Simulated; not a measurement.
**Equation of state of copper, fcc**

Computed with DFT, PBE, plane waves (420 eV) with PAW, scalar-relativistic.

The cell is scaled uniformly from the relaxed one, with fractional coordinates and shape fixed. Energies are extrapolated to zero smearing, pressures are those at the given smearing. Magnetic state: spin not included.

| V (Å³/atom) | E − E₀ (meV/atom) | P (GPa) |
| --- | --- | --- |
| 10.516 | 98.7 | 24.99 |
| 10.994 | 40.3 | 14.63 |
| 11.472 | 9.4 | 6.49 |
| 11.950 | 0.0 | 0.09 |
| 12.428 | 7.6 | -4.94 |
| 12.906 | 28.5 | -8.88 |
| 13.384 | 59.9 | -11.95 |

Q: Fit a third-order Birch-Murnaghan equation.

A: V₀ = 11.96 Å³/atom, B₀ = 141 GPa, B₀′ = 5.0.

Cost: 7 timed runs behind this (PBE equation of state) needed 4.7 to 6.8 s of wall time each (median 5.9 s), on one thread (processor not recorded). The program was a development build.
